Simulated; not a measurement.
## LuSnPd2, single point

We look at LuSnPd2: a distorted, unrelaxed cell, with 4 atoms per cell.

Method: DFT, r2SCAN, PAW, plane waves, scalar-relativistic.

Input:

```yaml
crystal:
  lattice:
    - [0.023935, 3.277695, 3.31294]
    - [3.306465, 0.042094, 3.29478]
    - [3.26561, 3.21868, 0.082949]
  atoms:
    - { symbol: Sn, position: [0.447483, 0.47216, 0.480041] }
    - { symbol: Lu, position: [0.95349, 0.035256, 0.987938] }
    - { symbol: Pd, position: [0.21199, 0.254641, 0.202248] }
    - { symbol: Pd, position: [0.7769, 0.75374, 0.73049] }
hamiltonian:
  xc: r2scan
  pseudopotentials: { kind: paw }
basis:
  ecutwfc: 500
kpoints:
  mp_grid: { grid: [5, 5, 5] }
scf:
  occupations: { method: fermi_dirac, width: 0.05 }
  lower_state_search: "off"
  algorithm: density_mixing
  max_iter: 60
  mixing: { algorithm: broyden, ndim: 16, beta: 0.7, preconditioner: none }
output:
  forces: true
  stress: true
```

The run was started with:
```sh
dft run input.yaml --threads 2 --pin off --max-ram 5120MiB --backend cpu --events-out ev --progress --plain --runs-dir out
```

Output (shortened):

```
Pseudopotentials: kind: paw
Pseudopotential: Sn, paw, valence charge 14, recommended cutoff 500 eV (meta_gga), Sn.paw
Pseudopotential: Lu, paw, valence charge 25, recommended cutoff 500 eV (meta_gga), Lu.paw
Pseudopotential: Pd, paw, valence charge 18, recommended cutoff 500 eV (meta_gga), Pd.paw
Functional definition: r2SCAN
Crystal: 4 atoms, lattice volume = 68.916 Å³
Basis set: ecut = 500 eV, 1765 PW (Γ), exchange–correlation on 144×144×144 points (64 copies of the dense FFT grid, shifted against one another)
Bands: 43, of which v1, the nominal top of the filled ones, is band 38 counted from 1 (37 counted from 0)
Symmetry: 1 space group operations
Space group: P1 (ITA 1), of the structure as read, at distance tolerance 4.1e-5 Å
k-points: 63 of 125 (time reversal used)
Non-local potential: Sn, projectors of the file, l = 0: 2, l = 1: 2, l = 2: 2, l = 3: 2
Non-local potential: Lu, projectors of the file, l = 0: 3, l = 1: 2, l = 2: 2, l = 3: 3
Non-local potential: Pd, projectors of the file, l = 0: 2, l = 1: 2, l = 2: 2, l = 3: 1
PAW frozen core: Sn, regenerated for the run's functional (the file was generated under x = pbe(κ = 0.804, μ = 0.2195149727645171), c = pbe(β = 0.06672455060314922))
PAW frozen core: Lu, regenerated for the run's functional (the file was generated under x = pbe(κ = 0.804, μ = 0.2195149727645171), c = pbe(β = 0.06672455060314922))
PAW frozen core: Pd, regenerated for the run's functional (the file was generated under x = pbe(κ = 0.804, μ = 0.2195149727645171), c = pbe(β = 0.06672455060314922))
Initial density: superposition of atomic densities (neutral atoms: chi_scale 0, normalization atom), corrected by the library's trained network
Initial wavefunctions: pseudopotential atomic-orbital guess
Functional: x = r2scan, c = r2scan; τ floored in thin density (d = 2e-4 eV/Å³)
SCF iter   1: F=-34756.636592 eV  HF=-34756.702892 eV  |F-HF|=6.63e-2  |Δ(HF+E_count)|=         —  Δρ=1.21e-2  dr2=8.06e-2  dr2_τ=5.35e-2  ethr=1.77e-3  ⟨swp⟩=6.7  Hψ=12163  notcnv=0
SCF iter   2: F=-34756.520626 eV  HF=-34756.808429 eV  |F-HF|=2.88e-1  |Δ(HF+E_count)|=   1.06e-1  Δρ=1.60e-2  dr2=1.59e-1  dr2_τ=1.34e-2  ethr=1.08e-4  ⟨swp⟩=3.7  Hψ=8655  notcnv=0  defer=39  κ⁻¹=1.0e0(r=1)
SCF iter   3: F=-34756.720046 eV  HF=-34756.732090 eV  |F-HF|=1.20e-2  |Δ(HF+E_count)|=   7.63e-2  Δρ=3.80e-3  dr2=1.26e-2  dr2_τ=9.27e-4  ethr=1.08e-4  ⟨swp⟩=3.9  Hψ=7562  notcnv=0  defer=39  κ⁻¹=2.6e-2(r=2)
SCF iter   4: F=-34756.723706 eV  HF=-34756.731028 eV  |F-HF|=7.32e-3  |Δ(HF+E_count)|=   1.06e-3  Δρ=1.89e-3  dr2=2.38e-3  dr2_τ=2.08e-4  ethr=1.68e-5  ⟨swp⟩=2.2  Hψ=5260  notcnv=0  defer=39  κ⁻¹=7.0e-3(r=3)
SCF iter   5: F=-34756.728926 eV  HF=-34756.729085 eV  |F-HF|=1.59e-4  |Δ(HF+E_count)|=   1.94e-3  Δρ=5.03e-4  dr2=1.91e-4  dr2_τ=1.58e-5  ethr=3.18e-6  ⟨swp⟩=3.0  Hψ=6571  notcnv=0  defer=39  κ⁻¹=4.9e-4(r=4)
SCF iter   6: F=-34756.729039 eV  HF=-34756.729062 eV  |F-HF|=2.31e-5  |Δ(HF+E_count)|=   2.34e-5  Δρ=1.78e-4  dr2=1.07e-5  dr2_τ=1.87e-6  ethr=2.55e-7  ⟨swp⟩=2.0  Hψ=5170  notcnv=0  defer=39  κ⁻¹=6.3e-5(r=5)
SCF iter   7: F=-34756.729051 eV  HF=-34756.729059 eV  |F-HF|=7.90e-6  |Δ(HF+E_count)|=   2.85e-6  Δρ=9.28e-5  dr2=7.26e-6  dr2_τ=4.75e-7  ethr=1.42e-8  ⟨swp⟩=3.3  Hψ=7157  notcnv=0  defer=39  κ⁻¹=1.5e-5(r=6)
SCF iter   8: F=-34756.729056 eV  HF=-34756.729058 eV  |F-HF|=2.32e-6  |Δ(HF+E_count)|=   9.51e-7  Δρ=5.09e-5  dr2=1.85e-6  dr2_τ=1.35e-7  ethr=9.68e-9  ⟨swp⟩=2.0  Hψ=3842  notcnv=0  defer=39  κ⁻¹=1.1e-6(r=7)
SCF iter   9: F=-34756.729058 eV  HF=-34756.729058 eV  |F-HF|=5.72e-8  |Δ(HF+E_count)|=   3.66e-7  Δρ=7.94e-6  dr2=3.52e-8  dr2_τ=3.83e-9  ethr=1.33e-10  ⟨swp⟩=5.4  Hψ=17046  notcnv=0
SCF 1 converged in 9 iterations: F = -34756.729058 eV  dr2 = 3.52e-8
  greatest PAW one-centre occupation: 1.003 electrons in one spin orbital (limit 2), on the Pd atom at site 3 (counted from 0), in its partial waves of l = 0
SCF converged after 9 iterations
Stability not checked: this state was not tested for a lower state beside it, because the mixer in use, unlike msr1, does not test its closes by its own steps (another_mixer; see scf.mixing.algorithm and scf.lower_state_search)
Free energy (F): -34756.729058 eV
Harris-Foulkes:  -34756.729058 eV  (|F-HF|=5.72e-8)
Internal energy: -34756.716244 eV  (E = F + TS)
E sigma→0 (E₀):  -34756.722651 eV
Entropy (-TS):   -0.012814 eV (-3.203 meV/atom)
Fermi energy:    19.508138 eV
--- Per-component energies (eV) ---
  E_band       = -197.797854
  E_kinetic    = 1654.587453
  E_local      = -10471.315773  (includes V_loc(G=0)·N_el)
  E_nonlocal   = 972.821328
  E_hartree    = 4584.353052
  E_xc         = -915.897305
  E_vxc        = -872.378240  (∫ρ·V_xc dr)
  E_paw        = -19093.709625  (= ΣΔE_a)
  E_vpaw       = -708.354549  (= ΣTr[D̂ρ^β])
  E_aug_tail   = 0.000229  (compensation charges beyond the density's cutoff)
  E_vtau       = 58.122143  (kinetic-family band-sum trace: ∫τ·v_τ [+ j·A + Jᵃ·Aᵃ] dr)
  E_ewald      = -11488.064272
  E_core_change = 0.508670  (= ΣΔE_core)
  E_smearing   = -0.012814  (= −TS)
  E_closure    = -0.000000  (closes the sum)
  Σ components = -34756.729058   (vs F -34756.729058, Δ=0.00e0)
--- Forces (eV/Å), atoms counted from 1 ---
  atom   1  Sn    -0.03999060     0.38475171     1.84773070
  atom   2  Lu    -1.69968752    -0.13642279    -1.01494557
  atom   3  Pd     0.70282911     0.50535385    -0.06340667
  atom   4  Pd     1.03666514    -0.75364420    -0.76936923
  max |Σ_I F_I| component: 1.84e-4 eV/Å
--- Stress (GPa, compression-positive) ---
       17.008196       1.673128       0.063446
        1.673128      16.405009       0.521219
        0.063445       0.521218      16.269804
  P = ⅓ Tr σ = 16.5610 GPa (165.610 kbar)
```

The run took 40 s on 2 threads of Arm Neoverse V1, on a shared host, peak memory 0.62 GiB.
